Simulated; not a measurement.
# SrGa4: the cost of one run

Method: DFT PBE, scalar-relativistic, plane waves, PAW.

## 1. The structure to begin with

It takes space group I4/mmm (No. 139, tetragonal). The conventional cell has a = 4.447 Å, b = 4.447 Å, c = 10.730 Å, α = 90.00°, β = 90.00°, γ = 90.00°. Around Sr (site symmetry 4/mmm) lie 16 Ga at 3.39 to 3.48 Å. Ga (site symmetry -4m2) has 4 Ga at 2.64 Å as nearest neighbours. Ga (site symmetry 4mm) is surrounded by 5 Ga at 2.51 to 2.64 Å.

Coordinates:

```cif
data_structure
_symmetry_space_group_name_H-M 'P 1'
_symmetry_Int_Tables_number 1
_cell_length_a 6.2188
_cell_length_b 6.2188
_cell_length_c 6.2188
_cell_angle_alpha 138.097
_cell_angle_beta 138.097
_cell_angle_gamma 60.755
_cell_volume 106.12
loop_
_atom_site_label
_atom_site_type_symbol
_atom_site_fract_x
_atom_site_fract_y
_atom_site_fract_z
_atom_site_occupancy
Sr1 Sr 0.00000 0.00000 0.00000 1
Ga1 Ga 0.75000 0.25000 0.50000 1
Ga2 Ga 0.25000 0.75000 0.50000 1
Ga3 Ga 0.38299 0.38299 0.00000 1
Ga4 Ga 0.61701 0.61701 0.00000 1
```

This is candidate A: structure reported for this formula (I4/mmm, No. 139).

(A quick probe on a coarse mesh, which set the mesh and smearing, is not shown.)

## 3. Full relaxation (candidate A)

input.yaml

```yaml
crystal:
  lattice:
    - [-2.2237, 2.2237, 5.365]
    - [2.2237, -2.2237, 5.365]
    - [2.2237, 2.2237, -5.365]
  atoms:
    - { symbol: Sr, position: [0.0, 0.0, 0.0] }
    - { symbol: Ga, position: [0.75, 0.25, 0.5] }
    - { symbol: Ga, position: [0.25, 0.75, 0.5] }
    - { symbol: Ga, position: [0.38299, 0.38299, 0.0] }
    - { symbol: Ga, position: [0.61701, 0.61701, 0.0] }
basis:
  ecutwfc: 420
kpoints:
  mp_grid: { grid: [12, 12, 12] }
hamiltonian:
  xc: pbe
scf:
  occupations: { method: gaussian, width: 0.1 }
output:
  forces: true
  stress: true
  eigenvalues: true
relax:
  adjacent_minimum: "off"
  f_tol: 0.01
  max_steps: 80
  cell: { stress_tol: 0.05 }
```

The run is started by

```
dft run input.yaml --threads 1 --pin off --max-ram 2560MiB --backend cpu --events-out ev --progress --plain --runs-dir out
```

**Question.** How long does this run take on 1 thread of Intel Xeon Platinum 8375C at 2.90GHz (Ice Lake), shared host, and how much memory does it need?

About 2.7 min, with a peak of 0.81 GiB.
